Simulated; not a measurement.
The calculation used DFT PBE, scalar-relativistic, plane waves, PAW. Cutoff 420 eV, Γ-centred meshes of about 0.25 Å⁻¹ or finer for metals and 0.3 Å⁻¹ for insulators (2π included), Gaussian smearing. No spin polarisation.

All energies are static (0 K, no zero-point motion).

Two relaxed structures of Rb₃Li₂LaSi₂:

A.

```yaml
crystal:
  lattice:
    - [6.50911, 0.00000, 0.00000]
    - [0.00000, 6.50911, 0.00000]
    - [0.00000, 0.00000, 8.17933]
  atoms:
    - { symbol: Rb, position: [0.50000, 0.00000, 0.72594] }
    - { symbol: Rb, position: [0.00000, 0.50000, 0.72594] }
    - { symbol: Rb, position: [0.50000, 0.50000, 0.10408] }
    - { symbol: Li, position: [0.50000, 0.00000, 0.32568] }
    - { symbol: Li, position: [0.00000, 0.50000, 0.32568] }
    - { symbol: La, position: [0.00000, 0.00000, 0.12212] }
    - { symbol: Si, position: [0.00000, 0.00000, 0.76880] }
    - { symbol: Si, position: [0.00000, 0.00000, 0.48095] }
```

B.

```yaml
crystal:
  lattice:
    - [6.49744, -2.82581, 0.00000]
    - [6.49744, 2.82581, 0.00000]
    - [-2.54554, 0.00000, 10.44113]
  atoms:
    - { symbol: Rb, position: [0.00000, 0.00000, 0.00000] }
    - { symbol: Rb, position: [0.32606, 0.32606, 0.21012] }
    - { symbol: Rb, position: [0.67394, 0.67394, 0.78988] }
    - { symbol: Li, position: [0.00000, 0.50000, 0.50000] }
    - { symbol: Li, position: [0.50000, 0.00000, 0.50000] }
    - { symbol: La, position: [0.00000, 0.00000, 0.50000] }
    - { symbol: Si, position: [0.57776, 0.57776, 0.45748] }
    - { symbol: Si, position: [0.42224, 0.42224, 0.54252] }
```

Question: Which is lower in energy, and by how much?

Answer: B is lower, by 159 meV/atom. A has space group P4mm (No. 99), 43.3 Å³/atom and no gap on its mesh; B has space group C2/m (No. 12), 47.9 Å³/atom and no gap. Counting La, Li or Rb atoms around Si (for each partner element, those within 1.25 times its shortest distance or 1.15 times the sum of covalent radii, where it is the nearest in units of that sum or under 1.3; a plus sign parts groups by distance over the sum of covalent radii; a slash parts the counts of unlike sites), A has Si 1+4/5 and B has Si 6. A and B both hold Si–Si pairs. The lower one is the more open, so pressure narrows the difference. Even the lower one lies +0.08 eV/atom against the reference forms of the elements (uncorrected), so neither is stable at this level. In A, around Rb on a site of symmetry 2mm lie 2 Si at 3.27 Å, 1 Li at 3.27 Å, 2 Si at 3.82 Å, 6 Rb at 4.49–4.60 Å and 2 La at 4.59 Å; Li has 1 Rb at 3.27 Å, 2 Si at 3.49 Å, 2 La at 3.66 Å and 2 Rb at 3.73 Å; La has 2 Si at 2.89–2.93 Å, 4 Li at 3.66 Å and 8 Rb at 4.59–4.61 Å; Si on its first site is surrounded by 1 Si at 2.35 Å, 1 La at 2.89 Å and 4 Rb at 3.27 Å; 2 more sites not described. In B, Rb on a site of symmetry 2/m is surrounded by 6 Rb at 4.30–4.54 Å; Li is surrounded by 2 Si at 2.59 Å, 2 Li at 2.83 Å, 2 La at 3.54 Å and 2 Rb at 3.76 Å; La is surrounded by 4 Si at 3.07 Å, 4 Li at 3.54 Å and 4 Rb at 4.41 Å; Si has 1 Si at 2.41 Å, 2 Li at 2.59 Å, 2 La at 3.07 Å and 2 Rb at 3.49–3.69 Å; 1 more site not described. Both come from trial cells of a structure search, whose lowest cell (P1, 44.8 Å³/atom) lies 192 meV/atom below the lower of the two.

With atoms moved at random, B (by 192 meV/atom) fell into a lower structure. A had no clear such test and can be a saddle point. Some structure types and database cells were kept out of the candidates from the start, so a known form may be missing.

Wall time of the runs, where recorded: PBE cell relaxation (3 runs, 8 atoms), 4.3 to 7.2 min each on one thread; PBE phonon run, 11 min on 3 threads. They ran on Intel Xeon at 2.7 GHz. Launch command of the longest: `dft run input.yaml --threads 3 --pin off --max-ram 7680MiB --backend cpu --events-out ev --progress --plain --runs-dir out`. Each time covers all that its run computed. The hosts were shared with other jobs. The program was a development build.
